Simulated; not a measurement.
A surface is cut from this relaxed crystal of GdGa2:

```cif
data_structure
_symmetry_space_group_name_H-M 'P6/mmm'
_symmetry_Int_Tables_number 191
_cell_length_a 4.2419
_cell_length_b 4.2419
_cell_length_c 4.1712
_cell_angle_alpha 90.000
_cell_angle_beta 90.000
_cell_angle_gamma 120.000
_cell_volume 65.00
loop_
_atom_site_label
_atom_site_type_symbol
_atom_site_symmetry_multiplicity
_atom_site_Wyckoff_symbol
_atom_site_fract_x
_atom_site_fract_y
_atom_site_fract_z
_atom_site_occupancy
Gd1 Gd 1 a 0.00000 0.00000 0.00000 1
Ga1 Ga 2 d 0.33333 0.66667 0.50000 1
```

Miller indices refer to the conventional cell of P6/mmm (No. 191), a = 4.242 Å, b = 4.242 Å, c = 4.171 Å, α = 90.00°, β = 90.00°, γ = 120.00°.

The (100) slab of 9 planes, 9.8 Å thick with 15 Å of vacuum as cut; outer planes Ga (top) and Ga (bottom).

Theory: DFT PBE+U, scalar-relativistic, plane waves, PAW. Cutoff 420 eV; k points 7×7×1 on the computed 9-atom cell (Γ-centred); Gaussian smearing, width 0.10 eV; U_eff Gd 6.00 eV on the f shells (Löwdin-orthogonalised atomic orbitals); collinear spin with starting moments 0.0 7.9 0.0 0.0 7.9 0.0 0.0 7.9 0.0 μB; the SCF started from the saved density, moments and f occupations of an earlier run in this study. The cell repeats along c with a dipole correction in the vacuum.

Read from the bulk's Fermi level, the relaxed top face's work function is 4.39 eV: the slab is thin for this quantity. The slab's inner planes relax by over 3 % too, so it holds no bulk-like region.

Results for the relaxed slab:

```
Surface energy (mean of both faces)                           : 1.38 J/m²
Work function                                                 : 4.61 eV
Spin moments in spheres of the Gd atoms (bottom, middle, top) : 7.19, 7.13, 7.19 μB
```

Relaxation lowers the energy by 0.039 J/m² a face; the largest move is 0.198 Å.

| plane (bottom to top) | atoms | spacing to next, bulk (Å) | relaxed (Å) | change (%) |
| --- | --- | --- | --- | --- |
| 1 | Ga | 1.225 | 1.358 | +10.9 |
| 2 | Gd | 1.225 | 1.212 | -1.0 |
| 3 | Ga | 1.225 | 1.287 | +5.1 |
| 4 | Ga | 1.225 | 1.239 | +1.2 |
| 5 | Gd | 1.225 | 1.239 | +1.2 |
| 6 | Ga | 1.225 | 1.287 | +5.1 |
| 7 | Ga | 1.225 | 1.212 | -1.0 |
| 8 | Gd | 1.225 | 1.358 | +10.9 |
| 9 | Ga |  |  |  |

The state reached may not be the lowest one. Spin-orbit coupling is left out, which matters for the bands of heavy elements. The AlB2 structure is a prototype's; whether GdGa2 takes it wasn't checked.

Worked out: the slab's 9 atoms lie 3.038 eV above the same atoms in the bulk. Shared over two faces of 17.69 Å² this is 85.8 meV/Å², and 1 eV/Å² is 16.02 J/m², which gives 1.38 J/m².

Wall time of the runs, where recorded: PBE+U single point (4 runs, 3 to 9 atoms), 3.5 s to 3.4 min each; PBE+U cell relaxation (3 atoms), 94 s; PBE+U relaxation (9 atoms), 5.4 min. They ran on 4 threads of Arm Neoverse N1. Launch command: `dft run input.yaml --threads 4 --pin off --max-ram 10240MiB --backend cpu --events-out ev --progress --plain --runs-dir out`. This isn't a like-for-like benchmark. The hosts were shared with other jobs. The program was a development build.
